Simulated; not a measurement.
The elements of this relaxed trial crystal are hidden behind letters.

```
lattice vectors (Å)
   0.0000    2.9933    2.9933
   2.9933    0.0000    2.9933
   2.9933    2.9933    0.0000
fractional positions
X 0.5000 0.5000 0.5000
Z 0.2500 0.2500 0.2500
Z 0.7500 0.7500 0.7500
```

All numbers below come from DFT PBE, scalar-relativistic, plane waves, PAW. Cutoff 420 eV, Γ-centred 14×14×14 mesh (3-atom cell), Gaussian smearing of 0.10 eV, no spin polarisation.

```
Space group                                 : Fm-3m (No. 225)
Conventional cell                           : a = 5.987 Å
Volume per atom                             : 17.88 Å³
Density                                     : 11.97 g/cm³
Energy over the elements                    : −0.22 eV/atom
Gap on the 14×14×14 mesh of the 3-atom cell : 0 eV (a metal)
```

Energies are uncorrected and count from the elements' standard states at the same level.

**Question.** X is a d-block element of period 6 and Z is a d-block element of period 5. Which elements are they?

**Answer.** X = Ta, Z = Rh, so the formula is TaRh2, here in the fluorite type. Density times volume gives a mean mass of 11.97 × 17.88/1.6605 = 128.9 u per atom, and this set has 128.9 u. Around Ta lie 8 Rh at 2.59 Å; Rh has 4 Ta at 2.59 Å and 6 Rh at 2.99 Å. Other sets within the hints have nearly the same mass, so mass alone doesn't settle it; this one was computed.

Spin–orbit coupling, which can matter for Ta, is left out. A structure relaxed within its symmetry needn't be a true minimum.

Wall times with 3 atoms in the input, where recorded: PBE single point (2 runs), 1.5 to 5.2 s each; PBE cell relaxation (2 runs), 12 to 37 s each. They ran on one thread of Arm Neoverse V1. Launch command: `dft run input.yaml --threads 1 --pin off --max-ram 2560MiB --backend cpu --events-out ev --progress --plain --runs-dir out`. The times give a sense of scale, and aren't a controlled comparison. The hosts were shared with other jobs. The program was a development build.
